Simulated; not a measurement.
# Two states of Cu₂P₂O₇

```
CELL_PARAMETERS angstrom
5.41645 0.00000 0.00000
-0.92512 -5.35887 0.00000
0.00000 0.00000 20.99858
ATOMIC_POSITIONS crystal
P 0.21426 0.21099 0.40479
P 0.98890 0.99653 0.57515
O 0.21018 0.22016 0.59521
O 0.10102 0.40732 0.44385
O 0.79408 0.10656 0.53864
O 0.10304 0.80220 0.53664
O 0.40370 0.10136 0.44305
O 0.53725 0.54171 0.54987
O 0.65932 0.66645 0.43200
Cu 0.78287 0.41730 0.49033
Cu 0.41210 0.79606 0.49169
```

Method: PBE, with U_eff = 3.46 eV on Cu d (all-electron-ortho-atomic projectors), dipole correction along c; PAW, plane waves to 420 eV, 4×4×1 (shifted by 0.5, 0.5, 0 steps) mesh, fermi-dirac occupations (width 0.1 eV), atoms fixed.

State A: O8 up, O9 up, Cu10 up, Cu11 up (collinear spin). State B: O8 up, O9 up, Cu10 up, Cu11 down (collinear spin).

Question: Which state is lower, and how do they differ?

Answer: State A is lower by 11.6 meV an atom at zero smearing; in free energy at this smearing B lies +9.0 meV an atom from A.

| state | free energy (meV/atom) | largest moment in a small sphere (μB) | net moment (μB/cell) | gap on mesh (eV) | pressure (GPa) | largest force (eV/Å) |
| --- | --- | --- | --- | --- | --- | --- |
| A | 0.0 | 1.04 | 3.76 | 0.19 | -0.9 | 6.84 |
| B | 9.0 | 0.79 | 1.96 | 0.10 (under the smearing) | -1.2 | 6.70 |

Origin: a slab in vacuum, so it need not be a known compound. Caveats: the exchange-correlation potential is rough where the density is thin; atoms or cell far from equilibrium; the gap is not wide against the smearing; stress is the mean over slab and vacuum.

Time and hardware: of two timed runs behind this (inputs of 11 atoms), the shorter took 87 s of wall time and the longer 93 s, on 4 threads (processor not recorded). The program was a development build.
